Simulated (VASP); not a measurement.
## A VASP 6.6.1 single-point calculation on CdTe

INCAR

```
NSW = 0
SIGMA = 0.02
LREAL = .FALSE.
TIME = 8
LASPH = .TRUE.
GGA = PE
PREC = Accurate
LCHARG = .FALSE.
NELM = 58
IBRION = -1
ALGO = Damped
ISMEAR = -1
NBANDS = 16
EDIFF = 1E-7
LWAVE = .FALSE.
ISIF = 2
ENCUT = 520
```

KPOINTS

```
KPOINTS created by Atomic Simulation Environment
0
Gamma
6 6 6
0 0 0
```

POSCAR

```
Cd Te
 1.0000000000000000
    -0.0403846286000000    3.2723700388000001    3.2723700388000001
     3.2723700388000001   -0.0403846286000000    3.2723700388000001
     3.2723700388000001    3.2723700388000001   -0.0403846286000000
 Cd  Te
   1   1
Cartesian
 -0.0078256816161634 -0.0078256816161634 -0.0078256816161634
  1.6339145438661644  1.6339145438661644  1.6339145438661644
```

The recommended PBE PAW datasets give the neutral cell 18 valence electrons.

Command

```
mpirun -np 1 vasp_std
```

**Question.** Predict the outcome of this run.

**Answer.** It didn't converge.

OSZICAR

```
N       E                     dE             d eps       ncg     rms           ort
DAV:   1     0.176242313759E+03    0.17624E+03   -0.81812E+03   512   0.104E+03
DAV:   2     0.271451262061E+02   -0.14910E+03   -0.13537E+03   512   0.297E+02
DAV:   3    -0.268584720844E+00   -0.27414E+02   -0.26733E+02   512   0.124E+02
DAV:   4    -0.423980547951E+01   -0.39712E+01   -0.39115E+01   512   0.528E+01
DAV:   5    -0.487061750643E+01   -0.63081E+00   -0.62304E+00   512   0.184E+01
SDA:   6    -0.446316259796E+01    0.40745E+00   -0.86191E+01   512   0.108E+01   0.000E+00
DMP:   7     0.533372212220E+02    0.57800E+02   -0.16602E+04   512   0.204E+03  -0.118E+02
DMP:   8     0.103572441008E+04    0.98239E+03   -0.99475E+04   512   0.124E+04  -0.230E+02
DMP:   9     0.409403836541E+03   -0.62632E+03   -0.96921E+04   512   0.119E+04  -0.522E+02
DMP:  10     0.115487858885E+04    0.74547E+03   -0.31413E+05   512   0.389E+04  -0.112E+03
...
DMP:  50     0.620041364644E+03   -0.81544E+02   -0.18074E+04   512   0.179E+03  -0.142E+03
DMP:  51     0.634068693541E+03    0.14027E+02   -0.18911E+04   512   0.192E+03  -0.133E+03
DMP:  52     0.543363730565E+03   -0.90705E+02   -0.14894E+04   512   0.148E+03  -0.114E+03
DMP:  53     0.551980148721E+03    0.86164E+01   -0.15716E+04   512   0.160E+03  -0.110E+03
DMP:  54     0.484087280483E+03   -0.67893E+02   -0.12953E+04   512   0.130E+03  -0.944E+02
DMP:  55     0.448420662937E+03   -0.35667E+02   -0.11848E+04   512   0.122E+03  -0.790E+02
DMP:  56     0.441221317495E+03   -0.71993E+01   -0.11764E+04   512   0.121E+03  -0.779E+02
DMP:  57     0.402563526059E+03   -0.38658E+02   -0.10450E+04   512   0.110E+03  -0.612E+02
DMP:  58     0.394743187761E+03   -0.78203E+01   -0.99328E+03   512   0.103E+03  -0.645E+02
   1 F= 0.39474319E+03 E0= 0.39474319E+03  d E =0.000000E+00
```

Standard output (part)

```
POSCAR found type information on POSCAR CdTe
 POSCAR found :  2 types and       2 ions
 LDA part: xc-table for (Slater+PW92), standard interpolation
 POSCAR, INCAR and KPOINTS ok, starting setup
 WAVECAR not read
 entering main loop
 final diagonalization occupied
|     The electronic self-consistency was not achieved in the given           |
|     number of steps (NELM). The forces and other quantities evaluated       |
|     might not be reliable so examine the results carefully. If you find     |
|     spurious results, we suggest increasing NELM, if you were close to      |
|     convergence or switching to a different ALGO or adjusting the           |
|     density mixing parameters otherwise.                                    |
```

The fault: damping step far too long.

Timing: the VASP run behind this (2 atoms in its input) lasted 91 s of wall time on one MPI rank of Intel Xeon Platinum 8488C. The host was shared with other jobs, which can slow a run.
